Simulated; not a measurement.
Crystal: ZrAs.

```
Zr As
1.0
     3.10380    0.00000    0.00000
    -1.55190    2.68797    0.00000
     0.00000    0.00000    5.40108
Zr As
1 1
Direct
  0.00000 0.00000 0.00000
  0.00000 0.00000 0.50000
```

The cell was built by a generator and needn't be a form met in nature.

| Quantity | Value |
| --- | --- |
| Program | unnamed code |
| Task | relaxation of cell and atoms |
| Functional | B3LYP |
| Potentials or basis | built-in PAW |
| Cutoff | 420 eV (not typed: the program's choice for these potentials) |
| k mesh | 5 × 5 × 3 |
| Occupations | fermi-dirac, width 0.05 eV |
| Spin | no spin polarisation |

At the start: volume 22.53 Å³/atom.

Problem. Where does the relaxation end?

Solution. It ends after 7 steps and the volume is 24.20 Å³/atom (+7.4 %); space group P6/mmm (No. 191, to 0.05 Å).

Step by step:
```tsv
step	energy change (eV)	largest force (eV/Å)	volume (Å³)
1	0.0000	0.0000	45.06
2	-0.0640	0.0000	49.83
3	-0.0732	0.0000	48.61
4	-0.0735	0.0000	48.40
5	-0.0736	0.0000	48.41
6	-0.0736	0.0000	48.41
7	-0.0744	0.0000	48.41
```

Final structure:
```
Zr As
1.0
     3.21547    0.00000    0.00000
    -1.60773    2.78467    0.00000
     0.00000    0.00000    5.40596
Zr As
1 1
Direct
  0.00000 0.00000 0.00000
  0.00000 0.00000 0.50000
```

Caveat: the k mesh is coarse (spacing up to 0.47 Å⁻¹), so the values aren't converged, least of all with exact exchange; the plane-wave basis is chosen anew once the cell has moved, so the energies of steps on either side of that aren't comparable; the PAW data sets come from PBE, with cores solved anew for the run's functional, which leaves a small shift of forces and pressure.

A run of the B3LYP cell relaxation behind this (2 atoms in its input) took 2.5 min of wall time on 2 threads of Arm Neoverse N1, with a peak memory of 0.87 GiB. Launch command: `dft run input.yaml --threads 2 --pin off --max-ram 5632MiB --backend cpu --events-out ev --progress --plain --runs-dir out`. The host was shared with other jobs. The program was a development build.
